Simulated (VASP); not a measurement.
## Input and output of a VASP PBE single-point calculation on BeS (distorted rocksalt)

INCAR

```
ISMEAR = -1
NBANDS = 11
LASPH = .TRUE.
IBRION = -1
NSW = 0
SIGMA = 0.02
PREC = Accurate
EDIFF = 1E-7
GGA = PE
NELM = 120
LREAL = .FALSE.
LWAVE = .FALSE.
ENCUT = 520
ISIF = 2
LCHARG = .FALSE.
```

KPOINTS

```
KPOINTS created by Atomic Simulation Environment
0
Gamma
8 8 8
0 0 0
```

POSCAR

```
Be S
 1.0000000000000000
     0.0721000000000000    2.3715999999999999    2.3832000000000000
     2.3075999999999999    0.0813000000000000    2.3740999999999999
     2.3736000000000002    2.4285000000000001    0.0152000000000000
 Be  S
   1   1
Cartesian
  2.4420535500000002  4.6714815299999994  2.2986306700000001
  2.3110434600000000  2.6331349799999999  2.5104487799999999
```

VASP ran with the recommended PBE PAW datasets (8 valence electrons in the cell).

OSZICAR

```
N       E                     dE             d eps       ncg     rms          rms(c)
DAV:   1     0.192662007102E+02    0.19266E+02   -0.37883E+03  5744   0.627E+02
DAV:   2    -0.797679964238E+01   -0.27243E+02   -0.25906E+02  7636   0.113E+02
DAV:   3    -0.909487682076E+01   -0.11181E+01   -0.11151E+01  7428   0.224E+01
DAV:   4    -0.910065470671E+01   -0.57779E-02   -0.57768E-02  6994   0.188E+00
DAV:   5    -0.910069444814E+01   -0.39741E-04   -0.39741E-04  7436   0.153E-01    0.643E+00
DAV:   6    -0.895608965293E+01    0.14460E+00   -0.25891E-01  6470   0.216E+00    0.426E+00
DAV:   7    -0.893504451573E+01    0.21045E-01   -0.12785E-01  6822   0.170E+00    0.161E+00
DAV:   8    -0.893534186474E+01   -0.29735E-03   -0.11107E-02  6668   0.585E-01    0.143E-01
DAV:   9    -0.893524702572E+01    0.94839E-04   -0.50232E-04  6781   0.139E-01    0.795E-02
DAV:  10    -0.893526924913E+01   -0.22223E-04   -0.45862E-05  6991   0.446E-02    0.109E-02
DAV:  11    -0.893527026156E+01   -0.10124E-05   -0.94347E-06  7003   0.164E-02    0.195E-02
DAV:  12    -0.893527042678E+01   -0.16522E-06   -0.85979E-07  7022   0.498E-03    0.610E-03
DAV:  13    -0.893527044045E+01   -0.13669E-07   -0.11612E-07  5928   0.241E-03
   1 F= -.89352704E+01 E0= -.89352704E+01  d E =-.964212E-09
```

From OUTCAR

```
k-points           NKPTS =    260   k-points in BZ     NKDIM =    260   number of bands    NBANDS=     11

   NELECT =       8.0000    total number of electrons

   dimension x,y,z NGX =    28 NGY =   28 NGZ =   28
   dimension x,y,z NGXF=    56 NGYF=   56 NGZF=   56

  energy-cutoff  :      520.00
  volume of cell :       25.76
      direct lattice vectors                 reciprocal lattice vectors
     0.072100000  2.371600000  2.383200000    -0.223758197  0.217385115  0.210046336
     2.307600000  0.081300000  2.374100000     0.223264694 -0.219542604  0.211719476
     2.373600000  2.428500000  0.015200000     0.211041186  0.206834785 -0.212212758

 k-points in reciprocal lattice and weights: KPOINTS created by Atomic Simulation Env
   0.00000000  0.00000000  0.00000000       0.002
   0.12500000 -0.00000000  0.00000000       0.004
   0.25000000 -0.00000000  0.00000000       0.004
   0.37500000  0.00000000  0.00000000       0.004
   0.50000000 -0.00000000  0.00000000       0.002
  -0.00000000  0.12500000  0.00000000       0.004
   0.12500000  0.12500000  0.00000000       0.004
   0.25000000  0.12500000  0.00000000       0.004
   ...

 E-fermi :   6.6909

 k-point     1 :       0.0000    0.0000    0.0000
  band No.  band energies     occupation
      1      -8.6857      2.00000
      2       5.2158      2.00000
      3       5.8578      2.00000
      4       6.3846      2.00000
      5      10.6225      0.00000
      6      13.1826      0.00000
      7      13.4160      0.00000
      8      14.7395      0.00000
      9      15.5407      0.00000
     10      17.4482      0.00000
     11      18.3196      0.00000

 k-point     2 :       0.1250   -0.0000    0.0000
  band No.  band energies     occupation
      1      -8.4573      2.00000
      2       4.9344      2.00000
      3       5.1549      2.00000
      4       5.7790      2.00000
      5      11.1167      0.00000
      6      13.0624      0.00000
      7      13.4188      0.00000
      8      13.8211      0.00000
      9      15.7468      0.00000
     10      16.6254      0.00000
     11      17.8816      0.00000

 k-point     3 :       0.2500   -0.0000    0.0000
  band No.  band energies     occupation
      1      -7.8147      2.00000
      2       2.4782      2.00000
      3       5.0059      2.00000
      4       5.6065      2.00000
      5      10.7433      0.00000
      6      11.8375      0.00000
      7      12.1654      0.00000
      8      14.5047      0.00000
      9      16.9647      0.00000
     10      17.7614      0.00000
     11      18.3545      0.00000

 k-point     4 :       0.3750    0.0000    0.0000
  band No.  band energies     occupation
      1      -6.9527      2.00000
      2       0.3272      2.00000
      3       4.8793      2.00000
      4       5.5369      2.00000
      5      10.1518      0.00000
      6      10.6680      0.00000
      7      10.9555      0.00000
      8      15.3093      0.00000
      9      19.0827      0.00000
     10      19.4391      0.00000
     11      20.5988      0.00000

 k-point     5 :       0.5000   -0.0000    0.0000
  band No.  band energies     occupation
      1      -6.4664      2.00000
      2      -0.6125      2.00000
      3       4.8319      2.00000
      4       5.5373      2.00000
      5      10.0172      0.00000
      6      10.1038      0.00000
      7      10.5467      0.00000
      8      15.5182      0.00000
      9      20.3828      0.00000
     10      21.2648      0.00000
     11      22.1457      0.00000

 k-point     6 :      -0.0000    0.1250    0.0000
  band No.  band energies     occupation
      1      -8.4550      2.00000
      2       4.6304      2.00000
      3       5.2095      2.00000
      4       6.0819      2.00000
      5      10.8062      0.00000
      6      13.2898      0.00000
      7      13.7933      0.00000
      8      14.3980      0.00000
      9      15.3438      0.00000
     10      16.0975      0.00000
     11      17.4253      0.00000

 k-point     7 :       0.1250    0.1250    0.0000
  band No.  band energies     occupation
      1      -8.4021      2.00000
      2       4.5976      2.00000
      3       4.9624      2.00000
      4       5.8320      2.00000
      5      11.1854      0.00000
      6      12.6657      0.00000
      7      13.1588      0.00000
      8      14.6601      0.00000
      9      15.7474      0.00000
     10      17.1260      0.00000
     11      18.5955      0.00000

 k-point     8 :       0.2500    0.1250    0.0000
  band No.  band energies     occupation
      1      -7.9151      2.00000
      2       3.3129      2.00000
      3       4.3332      2.00000
      4       5.2068      2.00000
      5      10.4866      0.00000
      6      12.2981      0.00000
      7      13.7536      0.00000
      8      14.0875      0.00000
      9      16.4710      0.00000
     10      18.1715      0.00000
     11      19.1417      0.00000

 k-point     9 :       0.3750    0.1250    0.0000
  band No.  band energies     occupation
      1      -7.1142      2.00000
      2       1.1818      2.00000
      3       4.1329      2.00000
      4       4.7484      2.00000
      5       9.6561      0.00000
      6      11.9639      0.00000
      7      12.5785      0.00000
      8      15.3806      0.00000
      9      17.4324      0.00000
     10      20.0888      0.00000
     11      20.5815      0.00000

 k-point    10 :       0.5000    0.1250    0.0000
  band No.  band energies     occupation
      1      -6.4036      2.00000
      2      -0.2605      2.00000
      3       3.9488      2.00000
      4       4.7061      2.00000
      5       9.4271      0.00000
      6      11.3169      0.00000
      7      11.8564      0.00000
      8      16.0613      0.00000
      9      19.0525      0.00000
     10      21.3896      0.00000
     11      22.4347      0.00000

 k-point    11 :      -0.3750    0.1250   -0.0000
  band No.  band energies     occupation
      1      -6.5213      2.00000
      2      -0.0473      2.00000
      3       3.8307      2.00000
      4       5.0811      2.00000
      5       9.8479      0.00000
      6      10.6979      0.00000
      7      12.0714      0.00000
      8      15.6726      0.00000
      9      18.7008      0.00000
     10      19.4265      0.00000
     11      23.5474      0.00000

 k-point    12 :      -0.2500    0.1250    0.0000
  band No.  band energies     occupation
      1      -7.3156      2.00000
      2       1.6340      2.00000
      3       4.0417      2.00000
      4       5.4540      2.00000
      5      10.6868      0.00000
      6      10.9533      0.00000
      7      12.7352      0.00000
      8      14.4343      0.00000
      9      16.5892      0.00000
     10      18.1504      0.00000
     11      21.8649      0.00000

 k-point    13 :      -0.1250    0.1250    0.0000
  band No.  band energies     occupation
      1      -8.0642      2.00000
      2       3.6133      2.00000
      3       4.8040      2.00000
      4       5.5130      2.00000
      5      11.0503      0.00000
      6      12.4180      0.00000
      7      13.3779      0.00000
      8      13.7275      0.00000
      9      15.1958      0.00000
     10      17.2419      0.00000
     11      18.9686      0.00000

 k-point    14 :      -0.0000    0.2500    0.0000
  band No.  band energies     occupation
      1      -7.8048      2.00000
      2       2.3348      2.00000
      3       4.9983      2.00000
      4       5.7088      2.00000
      5      10.3932      0.00000
      6      12.3730      0.00000
      7      12.8245      0.00000
      8      14.6832      0.00000
      9      16.2373      0.00000
     10      16.9476      0.00000
     11      18.4983      0.00000

 k-point    15 :       0.1250    0.2500    0.0000
  band No.  band energies     occupation
      1      -7.9079      2.00000
      2       3.0902      2.00000
      3       4.2983      2.00000
      4       5.5013      2.00000
      5      10.3864      0.00000
      6      12.4368      0.00000
      7      13.7265      0.00000
      8      14.7181      0.00000
      9      16.5537      0.00000
     10      17.1665      0.00000
     11      18.8983      0.00000

 k-point    16 :       0.2500    0.2500    0.0000
  band No.  band energies     occupation
      1      -7.5927      2.00000
      2       2.7937      2.00000
      3       3.7413      2.00000
      4       4.8782      2.00000
      5       9.2819      0.00000
      6      11.4668      0.00000
      7      14.8897      0.00000
      8      16.1548      0.00000
      9      16.8179      0.00000
     10      18.6269      0.00000
     11      20.9189      0.00000

 ...

  Total       -0.6864342      1.4686257      0.0345881     -1.1101450      0.2818095     -0.1033567
  in kB      -42.6917956     91.3390802      2.1511607    -69.0438829     17.5267380     -6.4281218
  external PRESSURE =      16.9328151 kB  Pullay stress =       0.0000000 kB

 POSITION                                       TOTAL-FORCE (eV/Angst)
 -----------------------------------------------------------------------------------
      2.44205      4.67148      2.29863        -0.013317      0.106643     -0.329715
      2.31104      2.63313      2.51045         0.013317     -0.106643      0.329715
 -----------------------------------------------------------------------------------
    total drift:                                0.000000      0.000011      0.000006

  FREE ENERGIE OF THE ION-ELECTRON SYSTEM (eV)
  ---------------------------------------------------
  free  energy   TOTEN  =        -8.9352704405 eV

  energy  without entropy=       -8.9352704395  energy(sigma->0) =       -8.93527044
```

* gap between bands v and c on the k mesh: 0.60 eV
* least direct gap on the k mesh: 3.36 eV
* pressure: 1.7 GPa
* largest force: 0.35 eV/Å

Band v is the last that the valence electrons fill when counted band by band, and c is the next.
